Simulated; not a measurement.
Coordination and 33S quadrupole coupling in Mo₃S₄ under strain

Cell: a COD entry, relaxed with PBE at fixed cell and then changed (z stretched by 2 %, ions relaxed).

```
Mo S
1.0
     4.60000    2.65581    3.69920
    -4.60000    2.65581    3.69920
     0.00000   -5.31162    3.69920
Mo S
6 8
Direct
  0.21341 0.40570 0.55322
  0.55322 0.21341 0.40570
  0.40570 0.55322 0.21341
  0.78659 0.59430 0.44678
  0.44678 0.78659 0.59430
  0.59430 0.44678 0.78659
  0.22466 0.22466 0.22466
  0.77534 0.77534 0.77534
  0.39073 0.13053 0.73545
  0.73545 0.39073 0.13053
  0.13053 0.73545 0.39073
  0.60927 0.86947 0.26455
  0.26455 0.60927 0.86947
  0.86947 0.26455 0.60927
```

Atoms are numbered from 1 in the order listed; like atoms form one site, named after its first atom.

The numbers come from a DFT calculation (PBE, plane waves and PAW, scalar-relativistic, 420 eV cutoff, Γ-centred 6×6×6 k-points, Fermi–Dirac smearing 0.05 eV).

Q(33S) = -69.40 mb.

Problem. Rank these S sites by |C_Q|, smallest first.
A. S9: 4 Mo at 2.43–2.45 Å
B. S7: 3 Mo at 2.42 Å

Solution. B (2.27 MHz, η = 0.00), A (7.15 MHz, η = 0.86).

An axis of threefold or higher order runs through S7, so V_zz lies along it and η is zero.

With no gap above 0.1 eV, as in a metal, the gradients can converge slowly in k. Without spin–orbit coupling (the program notes it for Mo) the gradients can shift by some per cent, and by up to a factor of two, as the program warns.

Run time: the run behind this (14 atoms in its input) took 53 s of wall time on 4 threads of Intel Xeon Platinum 8259CL (Skylake/Cascade Lake), with a peak memory of 1.3 GiB. Launch command: `dft run input.yaml --threads 4 --pin off --max-ram 8192MiB --backend cpu --events-out ev --progress --plain --runs-dir out`. The host was shared with other jobs. The program was a development build.
